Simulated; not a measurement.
# GdSi with hamiltonian.hubbard, scf.max_iter changed

All numbers are calculated (PBEsol, collinear spin, no spin-orbit coupling; PAW set soft_2, 420 eV, k-mesh 4×8×6), not measured. These are the settings of the reference run.

Cell:

```xyz
8
Lattice="7.8821 0.0000 0.0000 0.0000 3.8375 0.0000 0.0000 0.0000 5.6934" Properties=species:S:1:pos:R:3 pbc="T T T"
Gd    6.4695    0.9594    0.6534
Gd    2.5284    0.9594    2.1933
Gd    1.4127    2.8781    5.0400
Gd    5.3537    2.8781    3.5001
Si   -0.2829    0.9594    3.5644
Si    3.6582    0.9594    4.9756
Si    8.1650    2.8781    2.1289
Si    4.2239    2.8781    0.7177
```

The reference run of this cell is solved again as a single point with these keys changed:

| key | reference run | changed run |
| --- | --- | --- |
| hamiltonian.hubbard | not typed | {sites: [{species: Gd, l: f, u_eff: -5.0}]} |
| scf.max_iter | not typed | 60 |

Does this change matter?

It doesn't converge (60 iterations).

Of two timed runs behind this (inputs of 8 atoms; 1 unconverged or failed), the shorter lasted 62 s of wall time and the longer 80 s, on 8 threads of Arm Neoverse V2. The hosts were shared, and the program was a development build.
